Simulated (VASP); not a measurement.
# Co5Si28 (an interface model) in VASP: single point with PBEsol

Aim: the single point of Co5Si28 (an interface model) with PBEsol.

Program: VASP 6.6.1. These are calculated values, not measurements. Logs are shortened: lines on timing, memory, paths and dates and some standing lists are left out, and cuts for length are marked.

## (1) The crystal as given

The cell holds a interface, 33 atoms: a = 3.840 Å, b = 3.840 Å, c = 44.429 Å, α = 90.00°, β = 90.00°, γ = 120.00°.

The cell was built by a generator and needn't be a form met in nature.

## (2) Single point, PBEsol

INCAR

```
PREC = Accurate
ENCUT = 520
EDIFF = 1E-7
ISMEAR = 0
SIGMA = 0.05
LREAL = Auto
LASPH = T
NELM = 100
ALGO = Fast
ISIF = 2
LWAVE = F
LCHARG = F
GGA = PS
NBANDS = 100
```

KPOINTS

```
regular mesh
0
Gamma
  8 8 1
```

POSCAR

```
Co5Si28
1.0
    3.8402969286      0.0000000000      0.0000000000
   -1.9201484643      3.3257946983      0.0000000000
    0.0000000000      0.0000000000     44.4286118237
Si Co
28 5
Direct
    0.3333333333      0.6666666667      0.0000000000
    0.6666666667      0.3333333333      0.0176439753
    0.6666666667      0.3333333333      0.0705759011
    0.0000000000      0.0000000000      0.0882198763
    0.0000000000      0.0000000000      0.1411518021
    0.3333333333      0.6666666667      0.1587957774
    0.3333333333      0.6666666667      0.2117277032
    0.6666666667      0.3333333333      0.2293716784
    0.6666666667      0.3333333333      0.2823036042
    0.0000000000      0.0000000000      0.2999475795
    0.0000000000      0.0000000000      0.3528795053
    0.3333333333      0.6666666667      0.3705234805
    0.3333333333      0.6666666667      0.4234554063
    0.6666666667      0.3333333333      0.4410993816
    0.6666666667      0.3333333333      0.4940313074
    0.0000000000      0.0000000000      0.5116752826
    0.0000000000      0.0000000000      0.5646072084
    0.3333333333      0.6666666667      0.5822511837
    0.3333333333      0.6666666667      0.6351450263
    0.6666666667      0.3333333333      0.6698073742
    0.0000000000      0.0000000000      0.7044697221
    0.3333333333      0.6666666667      0.7391320700
    0.6666666667      0.3333333333      0.7737944179
    0.0000000000      0.0000000000      0.8084567658
    0.3333333333      0.6666666667      0.8431191137
    0.6666666667      0.3333333333      0.8777814616
    0.0000000000      0.0000000000      0.9124438095
    0.3333333333      0.6666666667      0.9471061574
    0.0000000000      0.0000000000      0.6524762002
    0.6666666667      0.3333333333      0.7218008960
    0.3333333333      0.6666666667      0.7911255918
    0.0000000000      0.0000000000      0.8604502877
    0.6666666667      0.3333333333      0.9297749835
```

Potentials or basis: VASP PAW PBE potentials, release 64 (Si, Co).

The run is started by

```sh
$ cat potpaw_PBE.64/Si/POTCAR potpaw_PBE.64/Co/POTCAR > POTCAR
$ mpirun -np 1 vasp_std > vasp.out
```

OUTCAR:

```text
PREC = Accurate
   ENCUT = 520
   EDIFF = 1E-7
   ISMEAR = 0
   LREAL = Auto
   LASPH = T
   NELM = 100
   ISIF = 2
   GGA = PS

 ion  position               nearest neighbor table
   1  0.333  0.667  0.000-  28 2.35   2 2.35   2 2.35   2 2.35
   2  0.667  0.333  0.018-   1 2.35   1 2.35   3 2.35   1 2.35
   3  0.667  0.333  0.071-   4 2.35   4 2.35   4 2.35   2 2.35
   4  0.000  0.000  0.088-   3 2.35   3 2.35   3 2.35   5 2.35
   5  0.000  0.000  0.141-   6 2.35   4 2.35   6 2.35   6 2.35
   6  0.333  0.667  0.159-   5 2.35   7 2.35   5 2.35   5 2.35
[... 10 lines left out ...]
  17  0.000  0.000  0.565-  18 2.35  16 2.35  18 2.35  18 2.35
  18  0.333  0.667  0.582-  19 2.35  17 2.35  17 2.35  17 2.35
  19  0.333  0.667  0.635-  29 2.35  29 2.35  29 2.35  18 2.35  20 2.70  20 2.70  20 2.70
  20  0.667  0.333  0.670-  30 2.31  29 2.35  29 2.35  29 2.35  19 2.70  21 2.70  19 2.70  21 2.70
                            21 2.70  19 2.70
  21  0.000  0.000  0.704-  29 2.31  30 2.35  30 2.35  30 2.35  22 2.70  20 2.70  22 2.70  20 2.70
[... 17 lines left out ...]
  31  0.333  0.667  0.791-  22 2.31  25 2.31  23 2.35  23 2.35  23 2.35  24 2.35  24 2.35  24 2.35

  32  0.000  0.000  0.860-  27 2.31  24 2.31  26 2.35  26 2.35  26 2.35  25 2.35  25 2.35  25 2.35

  33  0.667  0.333  0.930-  26 2.31  28 2.35  28 2.35  28 2.35  27 2.35  27 2.35  27 2.35

  LATTYP: Found a hexagonal cell.
 ALAT       =     3.8402969286
 C/A-ratio  =    11.5690564167

  Lattice vectors:

 A1 = (   3.8402969286,   0.0000000000,   0.0000000000)
 A2 = (  -1.9201484643,   3.3257946983,   0.0000000000)
 A3 = (   0.0000000000,   0.0000000000,  44.4286118237)

Analysis of symmetry for initial positions (statically):
=====================================================================
 Subroutine PRICEL returns:
 Original cell was already a primitive cell.

 Routine SETGRP: Setting up the symmetry group for a
 hexagonal supercell.

 Subroutine GETGRP returns: Found 12 space group operations
 (whereof  6 operations were pure point group operations)
 out of a pool of 24 trial point group operations.

The static configuration has the point symmetry C_3v.
 The point group associated with its full space group is D_3d.

Analysis of symmetry for dynamics (positions and initial velocities):
=====================================================================
 Subroutine PRICEL returns:
 Original cell was already a primitive cell.

 Routine SETGRP: Setting up the symmetry group for a
 hexagonal supercell.

 Subroutine GETGRP returns: Found 12 space group operations
 (whereof  6 operations were pure point group operations)
 out of a pool of 24 trial point group operations.

The dynamic configuration has the point symmetry C_3v.
 The point group associated with its full space group is D_3d.

 Subroutine INISYM returns: Found 12 space group operations
 (whereof  6 operations are pure point group operations),
 and found     1 'primitive' translations

----------------------------------------------------------------------------------------

                                     Primitive cell

  volume of cell :     567.4440

  direct lattice vectors                    reciprocal lattice vectors
     3.840296929  0.000000000  0.000000000     0.260396531  0.150340008  0.000000000
    -1.920148464  3.325794698  0.000000000     0.000000000  0.300680015  0.000000000
     0.000000000  0.000000000 44.428611824     0.000000000  0.000000000  0.022508018

  length of vectors
     3.840296929  3.840296929 44.428611824     0.300680015  0.300680015  0.022508018

  position of ions in fractional coordinates (direct lattice)
     0.333333333  0.666666667  0.000000000
     0.666666667  0.333333333  0.017643975
     0.666666667  0.333333333  0.070575901
     0.000000000  0.000000000  0.088219876
     0.000000000  0.000000000  0.141151802
     0.333333333  0.666666667  0.158795777
[... 25 lines left out ...]
     0.000000000  0.000000000  0.860450288
     0.666666667  0.333333333  0.929774984

  ion indices of the primitive-cell ions
   primitive index   ion index
                 1           1
                 2           2
                 3           3
                 4           4
                 5           5
                 6           6
[... 25 lines left out ...]
                32          32
                33          33

----------------------------------------------------------------------------------------

 KPOINTS: regular mesh

Automatic generation of k-mesh.
 Grid dimensions read from file:
 generate k-points for:    8    8    1

 Generating k-lattice:

  Cartesian coordinates                     Fractional coordinates (reciprocal lattice)
     0.032549566  0.018792501  0.000000000     0.125000000  0.000000000  0.000000000
     0.000000000  0.037585002  0.000000000     0.000000000  0.125000000  0.000000000
     0.000000000  0.000000000  0.022508018     0.000000000  0.000000000  1.000000000

  Length of vectors
     0.037585002  0.037585002  0.022508018

  Shift w.r.t. Gamma in fractional coordinates (k-lattice)
     0.000000000  0.000000000  0.000000000

 Subroutine IBZKPT returns following result:
 ===========================================

 Found     10 irreducible k-points:

 Following reciprocal coordinates:
            Coordinates               Weight
  0.000000  0.000000  0.000000      1.000000
  0.125000  0.000000  0.000000      6.000000
  0.250000  0.000000  0.000000      6.000000
  0.375000  0.000000  0.000000      6.000000
  0.500000  0.000000  0.000000      3.000000
  0.125000  0.125000  0.000000      6.000000
  0.250000  0.125000  0.000000     12.000000
  0.375000  0.125000  0.000000     12.000000
  0.250000  0.250000  0.000000      6.000000
  0.375000  0.250000  0.000000      6.000000
   k-points           NKPTS =     10   k-points in BZ     NKDIM =     10   number of bands    NBANDS=    100
   number of dos      NEDOS =    301   number of ions     NIONS =     33
   total plane-waves  NPLWV = 302400
   dimension x,y,z NGX =    30 NGY =   30 NGZ =  336
   dimension x,y,z NGXF=    60 NGYF=   60 NGZF=  672
   ions per type =              28   5
   NGX,Y,Z   is equivalent  to a cutoff of  12.99, 12.99, 12.57 a.u.
   NGXF,Y,Z  is equivalent  to a cutoff of  25.97, 25.97, 25.15 a.u.
 SYSTEM =  unknown system
   PREC   = accura    normal or accurate (medium, high low for compatibility)
   ISTART =      0    job   : 0-new  1-cont  2-samecut
   ICHARG =      2    charge: 1-file 2-atom 10-const
   ISPIN  =      1    spin polarized calculation?
   LNONCOLLINEAR =      F non collinear calculations
   LSORBIT =      F    spin-orbit coupling
   LASPH  =      T    aspherical Exc in radial PAW
   ENCUT  =  520.0 eV  38.22 Ry    6.18 a.u.   7.14  7.14 82.61*2*pi/ulx,y,z
   NELM   =    100;   NELMIN=  2; NELMDL= -5     # of ELM steps
   EDIFF  = 0.1E-06   stopping-criterion for ELM
   LREAL  =      T    real-space projection
   EDIFFG = 0.1E-05   stopping-criterion for IOM
   NSW    =      0    number of steps for IOM
   IBRION =     -1    ionic relax: 0-MD 1-quasi-New 2-CG
   NFREE  =      0    steps in history (QN), initial steepest desc. (CG)
   ISIF   =      2    stress and relaxation
   ISYM   =      2    0-nonsym 1-usesym 2-fastsym
   POTIM  = 0.5000    time-step for ionic-motion
   TEBEG  =    0.0;   TEEND  =   0.0 temperature during run
   PSTRESS=    0.0 pullay stress
   NELECT =     157.0000    total number of electrons
   NUPDOWN=      -1.0000    fix difference up-down
   EMIN   =  10.00;   EMAX   =-10.00  energy-range for DOS
   EFERMI =   0.00;   METHOD = LEGACY
   ISMEAR =     0;   SIGMA  =   0.05  broadening in eV -4-tet -1-fermi 0-gaus
   EFERMI_NEDOS =   21; number of points for ismear=-14 and -15
   IALGO  =     68    algorithm
   IMIX   =      4    mixing-type and parameters
     AMIX     =   0.40;   BMIX     =  1.00
     AMIX_MAG =   1.60;   BMIX_MAG =  1.00
  volume/ion in A,a.u.               =      17.20       116.04
  Fermi-wavevector in a.u.,A,eV,Ry     =   1.066761  2.015886 15.483139  1.137979
  Thomas-Fermi vector in A             =   2.202355
   LORBIT       =      0    0 simple, 1 ext, 2 COOP (PROOUT), +10 PAW based schemes
   GGA     = PS    functional components
   LHFCALC =     F    Hartree Fock is set to
   AEXX    =    0.0000 exact exchange contribution
   IVDW    =     0    specifies the selected vdW correction
   LEPSILON=     F    determine dielectric tensor
   LRPA    =     F    only Hartree local field effects (RPA)
 non-spin polarized calculation
 RMM-DIIS sequential band-by-band and
 Gauss-broadening in eV      SIGMA  =   0.05
  energy-cutoff  :      520.00
  volume of cell :      567.44
 maximum number of plane-waves:     15349
 NGX is ok and might be reduce to    30
   NGX = 15   NGY = 15   NGZ =165

 number of electron     156.9999987 magnetization

 Free energy of the ion-electron system (eV)
  ---------------------------------------------------
  ext. energy  EPLUGINS =         0.00000000
  ---------------------------------------------------
  free energy    TOTEN  =      -206.04560786 eV

  energy without entropy =     -206.02897144  energy(sigma->0) =     -206.03728965

 E-fermi :   6.9247     XC(G=0): -10.2506

 val. band max:        6.9130584206   @ k =   0.2500   0.1250   0.0000
 cond. band min:       6.9413850331   @ k =   0.3750   0.1250   0.0000
 fundamental gap:      0.0283266125
 Fermi energy:         6.9246976350

 k-point     1 :       0.0000    0.0000    0.0000
  band No.  band energies     occupation
      1      -5.8799      2.00000
      2      -5.4775      2.00000
      3      -5.0298      2.00000
      4      -4.9225      2.00000
      5      -4.9022      2.00000
      6      -4.6910      2.00000
[... 919 lines left out ...]
     89       9.2541      0.00000
     90       9.3149      0.00000
 [bands above 90 left out]

------------------------ aborting loop because EDIFF is reached ----------------------------------------

  FORCE on cell =-STRESS in cart. coord.  units (eV):
  Direction    XX          YY          ZZ          XY          YZ          ZX
  --------------------------------------------------------------------------------------
  -------------------------------------------------------------------------------------
  Total      -11.6470842    -11.6470842     -8.8617348      0.0000000      0.0000000      0.0000000
  in kB      -32.8855274    -32.8855274    -25.0210971      0.0000000      0.0000000      0.0000000
  external PRESSURE =     -30.2640506 kB  Pullay stress =       0.0000000 kB

 VOLUME and BASIS-vectors are now :
 -----------------------------------------------------------------------------
  energy-cutoff  :      520.00
  volume of cell :      567.44
      direct lattice vectors                 reciprocal lattice vectors
     3.840296929  0.000000000  0.000000000     0.260396531  0.150340008  0.000000000
    -1.920148464  3.325794698  0.000000000     0.000000000  0.300680015  0.000000000
     0.000000000  0.000000000 44.428611824     0.000000000  0.000000000  0.022508018

 POSITION                                       TOTAL-FORCE (eV/Angst)
 -----------------------------------------------------------------------------------
     -0.00000      2.21720      0.00000         0.000000      0.000000      0.098932
      1.92015      1.10860      0.78390        -0.000000     -0.000000     -0.079820
      1.92015      1.10860      3.13559        -0.000000      0.000000      0.056778
      0.00000      0.00000      3.91949        -0.000000     -0.000000     -0.001727
      0.00000      0.00000      6.27118        -0.000000      0.000000      0.001340
     -0.00000      2.21720      7.05508        -0.000000      0.000000     -0.003076
[... 25 lines left out ...]
      0.00000      0.00000     38.22861        -0.000000     -0.000000      0.251615
      1.92015      1.10860     41.30861        -0.000000      0.000000     -0.573175
 -----------------------------------------------------------------------------------
    total drift:                               -0.000000      0.000000     -0.000070

  FREE ENERGIE OF THE ION-ELECTRON SYSTEM (eV)
  ---------------------------------------------------
  free  energy   TOTEN  =      -206.0456078614 eV

  energy  without entropy=     -206.0289714384  energy(sigma->0) =     -206.03728965
```

Run time: 43 min. Hardware: 1 thread of Intel Xeon Platinum 8259CL at 2.50GHz (Skylake/Cascade Lake), shared host; peak memory 0.86 GiB.

Results:

| Item | Value |
| --- | --- |
| Free energy | -206.0456 eV |
| Pressure | -3.0 GPa |
| Largest force | 1.076 eV/Å |
| Band gap on the k mesh | none (metal or under the smearing width) |

Forces in eV/Å, atoms in the order of the input:
```
Si   0.000  0.000  0.099
Si   0.000  0.000 -0.080
Si   0.000  0.000  0.057
Si   0.000  0.000 -0.002
Si   0.000  0.000  0.001
Si   0.000  0.000 -0.003
Si   0.000  0.000  0.002
Si   0.000  0.000  0.002
Si   0.000  0.000 -0.003
Si   0.000  0.000  0.003
Si   0.000  0.000 -0.002
Si   0.000  0.000 -0.002
Si   0.000  0.000  0.003
Si   0.000  0.000 -0.001
Si   0.000  0.000  0.002
Si   0.000  0.000 -0.057
Si   0.000  0.000  0.080
Si   0.000  0.000 -0.099
Si   0.000  0.000  1.076
Si   0.000  0.000 -0.897
Si   0.000  0.000  0.084
Si   0.000  0.000 -0.126
Si   0.000  0.000  0.151
Si   0.000  0.000 -0.151
Si   0.000  0.000  0.126
Si   0.000  0.000 -0.084
Si   0.000  0.000  0.897
Si   0.000  0.000 -1.076
Co   0.000  0.000  0.573
Co   0.000  0.000 -0.252
Co   0.000  0.000  0.000
Co   0.000  0.000  0.252
Co   0.000  0.000 -0.573
```

Stress tensor (GPa, compression positive):
```
-3.29  0.00  0.00
 0.00 -3.29  0.00
 0.00  0.00 -2.50
```

Caveat: the PAW data sets were made with another functional, which shifts forces and pressure a little. Spin polarisation is off, so any magnetic state and its effect on volume and gap are missing.
